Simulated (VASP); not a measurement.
ZrSe2, 3 atoms in the cell. The cell holds a slab with vacuum, 3 atoms: a = 3.755 Å, b = 3.755 Å, c = 32.000 Å, α = 90.00°, β = 90.00°, γ = 120.00°. The cell was built by a generator and needn't be a form met in nature.

- Program: VASP 6.6.1
- Task: single point
- Functional: PBE
- Dispersion: D3(BJ)
- Potentials or basis: VASP PAW PBE potentials, release 64 (Zr_sv, Se)
- Cutoff: 520 eV
- k mesh: 12 × 12 × 1
- Occupations: gaussian, width 0.02 eV
- Spin: no spin polarisation
- Dipole correction: yes
- Further INCAR settings: ALGO = Fast; EDIFF = 1e-06; NBANDS = 19

Potentials or basis: VASP PAW PBE potentials, release 64 (Zr_sv, Se).

Launch:

```console
$ cat potpaw_PBE.64/Zr_sv/POTCAR potpaw_PBE.64/Se/POTCAR > POTCAR
$ mpirun -np 1 vasp_std > vasp.out
```

Hardware: 1 thread of Intel(R) Xeon(R) Platinum 8488C (Sapphire Rapids), on a shared host.

Problem. Estimate the wall time of this run.

Solution. Run time: 9.2 min on 1 thread of Intel(R) Xeon(R) Platinum 8488C (Sapphire Rapids) (shared host), peak memory 0.53 GiB. Counts: scf iterations 23, k points 19.
